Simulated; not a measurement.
# Structure optimisation: niobium, diamond

Level of theory: DFT, PBE, plane waves (420 eV) with PAW, scalar-relativistic.

k-point mesh 9×9×9, Fermi-Dirac smearing 0.05 eV, starting moments 1.00 ×2 μB. Cell and atoms relax.

Starting structure:

```yaml
crystal:
  lattice:
    - [0.0, 2.895128443, 2.895128443]
    - [2.895128443, 0.0, 2.895128443]
    - [2.895128443, 2.895128443, 0.0]
  atoms:
    - { symbol: Nb, position: [0.125, 0.125, 0.125], spin: 1.0 }
    - { symbol: Nb, position: [0.875, 0.875, 0.875], spin: 1.0 }
hamiltonian:
  xc: pbe
  pseudopotentials:
    kind: paw
    paw:
      Nb: "pseudopotentials/Nb.paw"
basis:
  ecutwfc: 420
  fft_grid_basis: typed
kpoints:
  mp_grid: { grid: [9, 9, 9], shift: [0, 0, 0] }
magnetization:
  spin_polarized: true
scf:
  occupations: { method: fermi_dirac, width: 0.05 }
relax:
  max_steps: 60
  f_tol: 0.01
  cell: {}
```

Q: The pressure at the start is 4.5 GPa. By how much does the volume change?

A: From 24.27 to 25.78 Å³ per atom, 6.2 %. The final cell has a = 5.908 Å.

Q: How much energy does the relaxation gain?

A: 20.2 meV per atom.

Q: Which magnetic state does it end in?

A: non-magnetic.

Timing: a run of the PBE relaxation behind this (2 atoms in its input) needed 8.2 s of wall time on 2 threads of Arm Neoverse V1, with a peak memory of 0.33 GiB. Command: `dft run input.yaml --threads 2 --pin off --max-ram 6144MiB --backend cpu --events-out ev --progress --plain --runs-dir out`. The host was shared, and the program was a development build.
